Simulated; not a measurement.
Here is an unrelaxed guess for Zn5CdTe6.

```xyz
12
Lattice="4.1566 0.0000 0.0000 0.0000 4.1566 0.0000 0.0000 0.0000 17.6351" Properties=species:S:1:pos:R:3 pbc="T T T"
Zn    0.0000    0.0000   11.7568
Zn    2.0783    2.0783   14.6960
Zn    0.0000    0.0000    0.0000
Zn    2.0783    2.0783    2.9392
Zn    0.0000    0.0000    5.8784
Cd    2.0783    2.0783    8.8176
Te    0.0000    0.0000   14.6960
Te    2.0783    2.0783    0.0000
Te    0.0000    0.0000    2.9392
Te    2.0783    2.0783    5.8784
Te    0.0000    0.0000    8.8176
Te    2.0783    2.0783   11.7568
```

The calculation used DFT PBE, scalar-relativistic, plane waves, PAW. Plane waves to 420 eV, a k mesh through Γ of 4×4×1 on the computed 12-atom cell and Gaussian smearing (0.10 eV); no spin polarisation.

Energies over the elements count from the elements' standard structures at the same level, with no fitted energy shifts.

Problem. Estimate its pressure, forces and energy as it stands.

Solution. The pressure is -0.7 GPa (the mean over three directions, positive in compression), the largest force is 0.48 eV/Å, and the energy is −0.15 eV/atom against the elements. The shortest distance is 2.94 Å.

Problem. Is it a good guess?

Solution. A good one: relaxing gains under 0.1 eV/atom (the start's value is from the coarse mesh, so the gain is rough) in 10 ionic steps and ends at −0.18 eV/atom on the finer mesh. The symmetry stays P4/mmm (No. 123). The volume per atom shrinks by 2.0 %, from 25.4 to 24.9 Å³. The shortest distance goes from 2.94 Å (Cd–Te and Zn–Te) to 2.81 Å (Zn–Te). Conventional cell: a = 4.132 Å, c = 17.492 Å. Around Zn on a site of symmetry 4mm lie 6 Te at 2.92–2.98 Å; around Cd lie 6 Te at 2.92–3.07 Å; Te on a site of symmetry 4mm has 6 Zn at 2.83–2.93 Å; 5 more sites not described.

The last run used a 10×10×4 mesh (in the run's order of axes) for its 12-atom cell and Gaussian smearing of 0.10 eV. These runs have no spin–orbit coupling, which can matter for Te. The reference form of Te is held partly by dispersion forces, which this level lacks. The relaxation can't lower the symmetry of the start, and the grade says only how near the guess is to its own end. A structure relaxed within its symmetry needn't be a true minimum. Another cell of Zn5CdTe6 relaxed alike, in P-4m2, lies 284 meV/atom lower, so this cell isn't the stable form at this level.

Wall time of the runs with 12 atoms in the input, where recorded: PBE single point, 12 s; PBE cell relaxation (3 runs), 65 s to 11 min each. They ran on one thread of Intel Xeon Platinum 8259CL (Skylake/Cascade Lake). Launch command: `dft run input.yaml --threads 1 --pin off --max-ram 2560MiB --backend cpu --events-out ev --progress --plain --runs-dir out`. This isn't a like-for-like benchmark. The hosts were shared, and the program was a development build.
